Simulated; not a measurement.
Input

```yaml
crystal:
  lattice:
    - [-2.9459815191, 2.5876748077, 1.3171732077]
    - [2.5876748077, -2.9459815191, 1.3171732077]
    - [2.6405262906, 2.6405262906, -1.9734126058]
  atoms:
    - { symbol: Ga, position: [0.9916734366, 0.0083265634, 0.0] }
    - { symbol: Ga, position: [0.7583265634, 0.2416734366, 0.5] }
hamiltonian:
  xc: lda
  pseudopotentials:
    kind: paw_fr
    paw:
      Ga: "pseudopotentials/Ga.paw"
basis:
  ecutwfc: 420
  fft_grid_basis: typed
kpoints:
  mp_grid: { grid: [15, 15, 10], shift: [0, 0, 0] }
magnetization:
  noncollinear: true
  spin_orbit: true
scf:
  occupations: { method: fermi_dirac, width: 0.1 }
```

Output

```
Warning: the record states the generating functional pbe (its physics header spells it `PBE`), which answers neither for hamiltonian.xc's functional nor for the lda family's — results may be inconsistent (PPs are generated against a specific XC)
Engine: dft, aarch64-unknown-linux-gnu
Pseudopotentials: kind: paw_fr
Pseudopotential: Ga, paw_fr, valence charge 13, recommended cutoff 420 eV (normal) 
Functional definition: SPW92
  exchange = slater_x
  correlation = pw_c
non-collinear run that drives no moment, with spin-orbit: no starting moment large enough to seed its density (crystal.atoms[].spin), no starting occupations that ask for one, no magnetisation constraint and no magnetic field, so the semilocal B_xc is pinned to zero
Crystal: 2 atoms, lattice volume = 34.580 Å³
Basis set: ecut = 420 eV, 663 PW (Γ)
Bands: 34, of which v1, the nominal top of the filled ones, is band 26 counted from 1 (25 counted from 0)
Symmetry: 4 space group operations + 4 with time reversal
Magnetic group: BNS 15.86 (UNI 93), of the structure as read, at distance tolerance 3.3e-5 Å
k-points: 608 of 2250
Projection manifold: j_resolved (fully-relativistic pseudo-atomic orbitals)
Non-local potential: Ga, projectors of the file, l = 0: 2, l = 1: 4, l = 2: 6, l = 3: 2
PAW form: soft (Blöchl's): semilocal exchange-correlation on the pseudo side does not see the compensation charge
PAW frozen core: Ga, regenerated for the run's functional, and the local potential with it (the file was generated under x = pbe(κ = 0.804, μ = 0.2195149727645171), c = pbe(β = 0.06672455060314922))
PAW one-centre angular grid: Ga, 590 points (default); XC on 64 Gauss nodes
Initial density: superposition of atomic densities (chi_scale 0.1, normalization cell)
Initial wavefunctions: pseudopotential atomic-orbital guess
Functional: x = slater, c = lda
SCF iter   1: F=—  HF=-7414.144102 eV  |F-HF|=—  |Δ(HF+E_count)|=         —  Δρ=2.49e-2  dr2=1.86e-1  dr2_m=0.00e0 (ungated)  ethr=3.10e-3  |M|=0.00e0 ∫|m|=0.00e0 μB  |m|>n=0.0e0 m-floor=0.0e0 τ_xc=0.0e0  β_m=0.30  ⟨swp⟩=6.0  Hψ=47320  notcnv=0  defer=130
spin=Noncollinear: Kerker preconditioning applied to the charge; magnetization (m_x, m_y, m_z) channels mix plain (no charge-response kernel on spin).
SCF iter   2: F=—  HF=-7414.097590 eV  |F-HF|=—  |Δ(HF+E_count)|=   4.65e-2  Δρ=1.83e-2  dr2=9.42e-2  dr2_m=0.00e0 (ungated)  ethr=7.16e-4  |M|=0.00e0 ∫|m|=0.00e0 μB  |m|>n=0.0e0 m-floor=0.0e0 τ_xc=0.0e0  β_m=0.53  ⟨swp⟩=3.0  Hψ=20230  notcnv=0  defer=998
SCF iter   3: F=—  HF=-7414.071087 eV  |F-HF|=—  |Δ(HF+E_count)|=   2.65e-2  Δρ=7.21e-3  dr2=1.34e-2  dr2_m=0.00e0 (ungated)  ethr=3.62e-4  |M|=0.00e0 ∫|m|=0.00e0 μB  |m|>n=0.0e0 m-floor=0.0e0 τ_xc=0.0e0  β_m=0.61  ⟨swp⟩=3.0  Hψ=19243  notcnv=0  defer=998
SCF iter   4: F=—  HF=-7414.069191 eV  |F-HF|=—  |Δ(HF+E_count)|=   1.90e-3  Δρ=1.48e-3  dr2=3.21e-4  dr2_m=0.00e0 (ungated)  ethr=5.14e-5  |M|=0.00e0 ∫|m|=0.00e0 μB  |m|>n=0.0e0 m-floor=0.0e0 τ_xc=0.0e0  β_m=0.80  ⟨swp⟩=2.2  Hψ=19228  notcnv=0  defer=1008
SCF iter   5: F=—  HF=-7414.069301 eV  |F-HF|=—  |Δ(HF+E_count)|=   1.10e-4  Δρ=2.26e-4  dr2=1.16e-5  dr2_m=0.00e0 (ungated)  ethr=1.24e-6  |M|=0.00e0 ∫|m|=0.00e0 μB  |m|>n=0.0e0 m-floor=0.0e0 τ_xc=0.0e0  β_m=0.90  ⟨swp⟩=2.0  Hψ=17730  notcnv=0  defer=1008
SCF iter   6: F=—  HF=-7414.069299 eV  |F-HF|=—  |Δ(HF+E_count)|=   1.64e-6  Δρ=6.59e-5  dr2=1.01e-6  dr2_m=0.00e0 (ungated)  ethr=4.45e-8  |M|=0.00e0 ∫|m|=0.00e0 μB  |m|>n=0.0e0 m-floor=0.0e0 τ_xc=0.0e0  β_m=0.95  ⟨swp⟩=2.0  Hψ=17596  notcnv=0  defer=1008
SCF iter   7: F=—  HF=-7414.069300 eV  |F-HF|=—  |Δ(HF+E_count)|=   3.89e-7  Δρ=1.60e-5  dr2=1.35e-7  dr2_m=0.00e0 (ungated)  ethr=3.85e-10  |M|=0.00e0 ∫|m|=0.00e0 μB  |m|>n=0.0e0 m-floor=0.0e0 τ_xc=0.0e0  β_m=0.98  ⟨swp⟩=3.0  Hψ=27446  notcnv=0
SCF iter   8: F=-7414.069300 eV  HF=-7414.069300 eV  |F-HF|=3.09e-9  |Δ(HF+E_count)|=   3.68e-8  Δρ=3.49e-6  dr2=6.63e-9  dr2_m=0.00e0 (ungated)  ethr=3.85e-10  |M|=0.00e0 ∫|m|=0.00e0 μB  |m|>n=0.0e0 m-floor=0.0e0 τ_xc=0.0e0  ⟨swp⟩=2.5  Hψ=21738  notcnv=0
SCF 1 converged in 8 iterations: F = -7414.069300 eV  dr2 = 6.63e-9
SCF converged after 8 iterations
Magnetization: |M| = 0.0000 μB,  M = (+0.0000, +0.0000, +0.0000) μB
Absolute magnetization: 0.0000 μB (∫|m|)
  site 0: m = (+0.0000, +0.0000, +0.0000) μB, |m| = 0.0000 μB  (R = 1.10 Å)
  site 1: m = (+0.0000, +0.0000, +0.0000) μB, |m| = 0.0000 μB  (R = 1.10 Å)
Free energy (F): -7414.069300 eV
Harris-Foulkes:  -7414.069300 eV  (|F-HF|=3.09e-9)
Internal energy: -7414.047617 eV  (E = F + TS)
E sigma→0 (E₀):  -7414.058458 eV
Entropy (-TS):   -0.021682 eV (-10.841 meV/atom)
Fermi energy:    10.565341 eV
--- Per-component energies (eV) ---
  E_band       = -55.697398
  E_kinetic    = 232.786785
  E_local      = -3497.914035  (includes V_loc(G=0)·N_el)
  E_nonlocal   = 848.663825
  E_hartree    = 1648.689066
  E_xc         = -139.537573
  E_vxc        = -119.347927  (∫ρ·V_xc dr)
  E_paw        = -3819.796872  (= ΣΔE_a)
  E_vpaw       = -817.261524  (= ΣTr[D̂ρ^β])
  E_aug_tail   = -0.000238  (compensation charges beyond the density's cutoff)
  E_ewald      = -2690.406354
  E_core_change = 3.467778  (= ΣΔE_core)
  E_smearing   = -0.021682  (= −TS)
  E_closure    = 0.000000  (closes the sum)
  Σ components = -7414.069300   (vs F -7414.069300, Δ=0.00e0)
```

Timing: the run behind this (2 atoms in its input) needed 40 s on 2 threads of Arm Neoverse V2. The host was shared with other jobs. The program was a development build.
